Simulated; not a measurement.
Molecular dynamics on a 2×2×2 supercell (32 atoms) of LuScN2 (ordering on rocksalt), relaxed with r2SCAN. Forces come from PBEsol in a PAW code: constant energy and volume (NVE), velocities drawn at 1000 K, steps of 1.5 fs. Spin polarisation is off, nuclei are classical, and the run is far too short for thermal averages. The structure comes from a prototype and may be hypothetical.

```yaml
crystal:
  lattice:
    - [6.5451965625, 0.0, 0.0]
    - [0.0, 6.5451965625, 0.0]
    - [0.0, 0.0, 9.2376478289]
  atoms:
    - { symbol: Sc, position: [0.0, 0.0, 0.0] }
    - { symbol: "N", position: [0.0, 0.0, 0.25] }
    - { symbol: Lu, position: [0.25, 0.25, 0.25] }
    - { symbol: "N", position: [0.25, 0.25, 0.0] }
    - { symbol: Sc, position: [0.0, 0.0, 0.5] }
    - { symbol: "N", position: [0.0, 0.0, 0.75] }
    - { symbol: Lu, position: [0.25, 0.25, 0.75] }
    - { symbol: "N", position: [0.25, 0.25, 0.5] }
    - { symbol: Sc, position: [0.0, 0.5, 0.0] }
    - { symbol: "N", position: [0.0, 0.5, 0.25] }
    - { symbol: Lu, position: [0.25, 0.75, 0.25] }
    - { symbol: "N", position: [0.25, 0.75, 0.0] }
    - { symbol: Sc, position: [0.0, 0.5, 0.5] }
    - { symbol: "N", position: [0.0, 0.5, 0.75] }
    - { symbol: Lu, position: [0.25, 0.75, 0.75] }
    - { symbol: "N", position: [0.25, 0.75, 0.5] }
    - { symbol: Sc, position: [0.5, 0.0, 0.0] }
    - { symbol: "N", position: [0.5, 0.0, 0.25] }
    - { symbol: Lu, position: [0.75, 0.25, 0.25] }
    - { symbol: "N", position: [0.75, 0.25, 0.0] }
    - { symbol: Sc, position: [0.5, 0.0, 0.5] }
    - { symbol: "N", position: [0.5, 0.0, 0.75] }
    - { symbol: Lu, position: [0.75, 0.25, 0.75] }
    - { symbol: "N", position: [0.75, 0.25, 0.5] }
    - { symbol: Sc, position: [0.5, 0.5, 0.0] }
    - { symbol: "N", position: [0.5, 0.5, 0.25] }
    - { symbol: Lu, position: [0.75, 0.75, 0.25] }
    - { symbol: "N", position: [0.75, 0.75, 0.0] }
    - { symbol: Sc, position: [0.5, 0.5, 0.5] }
    - { symbol: "N", position: [0.5, 0.5, 0.75] }
    - { symbol: Lu, position: [0.75, 0.75, 0.75] }
    - { symbol: "N", position: [0.75, 0.75, 0.5] }
kpoints:
  mp_grid: { grid: [2, 2, 2] }
hamiltonian:
  xc: pbesol
scf:
  occupations: { method: fermi_dirac, width: 0.086 }
md:
  ensemble: nve
  temperature: 1000
  timestep: 1.5
  n_steps: 30
  initial_velocities: maxwell_boltzmann
  seed: 5413
```

Run as `dft run input.yaml --threads 4 --pin off --max-ram 3686MiB --backend cpu --events-out ev --progress --plain --runs-dir out`. It ended after 7.6 min on 4 threads of Arm Neoverse N1 (shared host); peak host memory 2.6 GiB.

```csv
step,t (fs),T (K),free energy F from step 0 (meV/atom),kinetic energy (meV/atom),largest force (eV/Å)
0,0,1000,0.0,125.2,0.00
1,1.5,991,1.1,124.1,0.33
2,3,964,4.5,120.7,0.66
3,4.5,921,10.0,115.3,0.97
4,6,863,17.2,108.1,1.27
5,7.5,795,25.7,99.6,1.54
6,9,720,35.2,90.2,1.79
7,10.5,642,44.9,80.4,2.01
8,12,566,54.5,70.9,2.20
9,13.5,496,63.4,62.1,2.35
10,15,435,71.0,54.4,2.48
11,16.5,386,77.1,48.4,2.57
12,18,352,81.4,44.1,2.62
13,19.5,333,83.8,41.7,2.62
14,21,329,84.2,41.2,2.58
```

The temperature goes from 1000 K to 329 K in 21 fs. The atoms start on their lattice sites with kinetic energy alone, so much of it first passes into potential energy. The conserved energy stays within 0.26 meV an atom. By the last step the atoms have moved 0.14 Å in the root mean square, the drift of the whole cell taken out, 0.29 Å at most. The job's limit cut the run after 14 of 30 steps.

Positions (Å) and forces (eV/Å) at step 14:
```
Sc  -0.033  -0.109  -0.064     0.336   0.881   1.197
N    0.073   0.133   2.424    -0.862  -1.147  -0.579
Lu   1.637   1.686   2.345    -0.143  -0.604  -0.621
N    1.633   1.559  -0.070    -0.483   0.834   1.231
Sc  -0.055   0.143   4.541     0.858  -1.856   0.017
N   -0.100  -0.066   7.193     0.610   1.448  -2.044
Lu   1.651   1.604   7.005    -0.124   0.543  -0.989
N    1.594   1.578   4.594     1.010   0.460   0.506
Sc   0.078   3.237  -0.021    -0.785  -0.397   0.260
N   -0.044   3.205   2.355     0.524   0.332  -0.868
Lu   1.679   4.876   2.328    -0.921   0.440   0.448
N    1.510   4.795  -0.017     0.718   0.811   0.372
Sc  -0.141   3.306   4.703     1.714   0.593  -0.983
N   -0.039   3.436   6.966    -0.065  -1.963  -0.410
Lu   1.599   4.927   6.847     0.437  -0.116  -0.147
N    1.645   4.940   4.522     0.625  -0.158   1.328
Sc   3.196  -0.127  -0.026     0.426   1.962   0.210
N    3.332  -0.150   2.216    -0.824   1.403   0.426
Lu   4.940   1.630   2.308    -0.532   0.394  -1.207
N    4.703   1.760  -0.086     0.982  -0.336   1.212
Sc   3.252   0.044   4.574    -0.587  -0.645   0.753
N    3.178   0.108   6.888     0.761  -1.148  -0.272
Lu   4.970   1.641   6.890    -1.333  -0.220   2.140
N    4.891   1.625   4.724    -0.152   0.249  -1.424
Sc   3.227   3.319  -0.003     0.601  -1.495  -0.794
N    3.311   3.285   2.455    -0.210  -0.183  -0.531
Lu   4.906   4.930   2.235     1.046  -0.543   1.328
N    4.866   5.048  -0.009    -0.283  -1.055   0.241
Sc   3.286   3.203   4.605    -0.910   0.878   0.267
N    3.199   3.366   6.970     0.235  -0.479  -0.170
Lu   4.898   4.884   7.012    -0.598   0.641  -1.286
N    5.178   4.910   4.585    -2.071   0.474   0.388
```
